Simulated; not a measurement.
## Calculated ³³S NMR of the central transition for Zn8TeS7

Cell: a Materials Project structure (computed, not necessarily an observed phase), relaxed with PBE at fixed cell and then changed (atom 14 (S) replaced by Te, ions relaxed).

```yaml
crystal:
  lattice:
    - [3.80509, 0.00000, 0.00000]
    - [-1.90254, 3.29530, 0.00000]
    - [0.00000, 0.00000, 24.91593]
  atoms:
    - { symbol: Zn, position: [0.33333, 0.66667, 0.13911] }
    - { symbol: Zn, position: [0.00000, 0.00000, 0.98801] }
    - { symbol: Zn, position: [0.66667, 0.33333, 0.62283] }
    - { symbol: Zn, position: [0.66667, 0.33333, 0.86629] }
    - { symbol: Zn, position: [0.00000, 0.00000, 0.74441] }
    - { symbol: Zn, position: [0.33333, 0.66667, 0.50151] }
    - { symbol: Zn, position: [0.00000, 0.00000, 0.38019] }
    - { symbol: Zn, position: [0.66667, 0.33333, 0.25877] }
    - { symbol: S, position: [0.66667, 0.33333, 0.35113] }
    - { symbol: S, position: [0.66667, 0.33333, 0.71511] }
    - { symbol: S, position: [0.33333, 0.66667, 0.22994] }
    - { symbol: S, position: [0.00000, 0.00000, 0.83687] }
    - { symbol: S, position: [0.66667, 0.33333, 0.95875] }
    - { symbol: Te, position: [0.00000, 0.00000, 0.09121] }
    - { symbol: S, position: [0.33333, 0.66667, 0.59380] }
    - { symbol: S, position: [0.00000, 0.00000, 0.47247] }
```

Sites (sets of like atoms) are named by element and the number of their first atom in this list.

All values are calculated (DFT, PBE, plane waves and PAW, scalar-relativistic, 420 eV cutoff, Γ-centred 8×8×2 k-points, Fermi–Dirac smearing 0.02 eV), not measured.

³³S has I = 3/2 and Q = -69.40 mb (Pyykkö 2018); at 35.2 T its Larmor frequency is ν₀ = 115.2 MHz. Only the quadrupole interaction is simulated: positions count from each site's isotropic chemical shift, and J coupling is left out, as are shift anisotropy and dipolar coupling, which fast spinning averages.

**Question.** Give C_Q, η, the quadrupolar product P_Q = |C_Q|(1 + η²/3)^½, the second-order isotropic shift and the breadth of the pattern (fast magic-angle spinning) for each S site.

**Answer.** 

```tsv
site	first shell	C_Q (MHz)	η	P_Q (MHz)	δ_QIS (ppm)	breadth (kHz)
S9	4 Zn at 2.30–2.31 Å	1.56	0.00	1.56	-4.59	1.13
S10	4 Zn at 2.30–2.32 Å	1.35	0.00	1.35	-3.45	0.851
S11	4 Zn at 2.26–2.31 Å	0.497	0.00	0.497	-0.465	0.115
S12	4 Zn at 2.30–2.32 Å	0.880	0.00	0.880	-1.46	0.360
S13	4 Zn at 2.30–2.31 Å	0.994	0.00	0.994	-1.86	0.459
S15	4 Zn at 2.30–2.31 Å	1.51	0.00	1.51	-4.31	1.06
S16	4 Zn at 2.30–2.31 Å	1.51	0.00	1.51	-4.32	1.07
```

δ_QIS = −(ν_Q²/30ν₀²)[I(I+1) − 3/4](1 + η²/3) × 10⁶ ppm with ν_Q = 3|C_Q|/[2I(2I−1)]; it falls as 1/B₀² in ppm, and the breadth as 1/B₀ in kHz.

An axis of threefold or higher order runs through S9, S10, S11, S12, S13 and S15 and others, so V_zz lies along it and η is zero.

The substituted crystal keeps its parent's cell, where the PBE pressure is 7 GPa, so with PBE the cell would grow if it were relaxed. With a gap of 0.3 eV on this mesh, small gradients can still move by 0.1 × 10²¹ V/m² or more as the k-mesh gets denser.

The relaxation (5 steps) took 5.2 min of wall time (5.2 min of CPU time) and 0.87 GiB at its peak, on 1 thread of Arm Neoverse V1 (aarch64; 8 cores open to the job, memory cap 3.0 GiB, no GPU), a shared host with a load of 0.9 a core.
